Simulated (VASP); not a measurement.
NaVSe2:

```
CELL_PARAMETERS angstrom
1.92591 1.11192 6.99179
-1.92591 1.11192 6.99179
0.00000 -2.22385 6.99179
ATOMIC_POSITIONS crystal
Na 0.50000 0.50000 0.50000
V 0.00000 0.00000 0.00000
Se 0.26670 0.26670 0.26670
Se 0.73330 0.73330 0.73330
```

The cell comes from a database or a generator and needn't be the stable form of this composition.

Base run:

| Quantity | Value |
| --- | --- |
| Program | VASP 6.6.1 |
| Functional | PBE |
| Potentials or basis | VASP PAW PBE potentials, release 64 (Na_pv, V_sv, Se) |
| Cutoff | 520 eV |
| k mesh | 6 × 6 × 6 |
| Occupations | gaussian, width 0.05 eV |
| Spin | collinear spin, ferromagnetic start |
| Starting moments | [0.0, 2.0, 0.0, 0.0] μB |

Its results: band gap on the k mesh none (metal or under the smearing width); pressure -2.5 GPa; net moment 2.00 μB per cell; site moments Na -0.00; V +2.00; Se -0.10 μB; largest force 0.045 eV/Å.

The run is repeated on the same cell with these changes: further incar settings from ALGO = Fast; EDIFF = 1e-06 to ALGO = Normal; EDIFF = 1e-06; hubbard terms from none to V d U = 4 eV. What comes out?

Band gap on the k mesh none (metal or under the smearing width); pressure 0.4 GPa; net moment 2.10 μB per cell; site moments Na -0.00; V +2.36; Se -0.18 μB; largest force 0.572 eV/Å.

Wall-clock times with 4 atoms in the input: PBE+U single point, 6.2 min; PBE single point, 6.3 min. They ran on one MPI rank of Intel Xeon Platinum 8488C (Sapphire Rapids). Launch command: `mpirun -np 1 vasp_std > vasp.out`. Each time covers all that its run computed. The hosts were shared, so the times are rough.
